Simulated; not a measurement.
# BaNbGeH: reading a single point

```
Ge Ba Nb H
1.0
     2.14907    3.72229    0.00000
    -2.14907    3.72229    0.00000
     0.00000    0.00000    5.14608
Ge Ba Nb H
1 1 1 1
Direct
  0.33330 0.33340 0.44370
  0.00000 0.00000 0.00000
  0.66670 0.66660 0.54320
  0.66670 0.66660 0.87300
```

Method: PBE, no spin polarisation; PAW, plane waves to 420 eV, 9×9×7 Γ-centred mesh, fermi-dirac occupations (width 0.0121 eV), atoms fixed.

Question: Describe some of the short contacts.

Answer: Nb–H at 1.70 Å: least valence density 0.79 e/Å³ and ELF 0.48 there. Ge–Nb at 2.53 Å: least valence density 0.46 e/Å³ and ELF 0.41 there. Ba–H at 2.57 Å: least valence density 0.17 e/Å³ and ELF 0.17 there. These are pseudo-fields; inside the PAW spheres they differ from the all-electron ones.

Question: Is it stable against the elements?

Answer: 0.05 eV an atom against the elements' usual phases (free molecules for gases, crystals otherwise, with no correction for O₂ or N₂), too near zero to call. Relaxing would lower it.

Question: Where is the largest force?

Answer: The largest is on H4: 1.67 eV/Å, components (0.00, 0.00, 1.67). It makes 180° with the line to a nearest neighbour, Nb3 at 1.70 Å, pointing away from it.

Question: What happens at the Fermi level?

Answer: It is a metal, with about 5.5 states/eV a cell as the mean within 0.25 eV of the Fermi level, mostly Nb d (77 %).

Origin: a known structure type with other elements, at an estimated volume, so it need not be a known compound. Caveats: many states at the Fermi level without spin polarisation, so a magnetic state may lie lower; atoms or cell far from equilibrium.

Timing: the run behind this (4 atoms in its input) took 63 s of wall time on one thread (processor not recorded). The program was a development build.
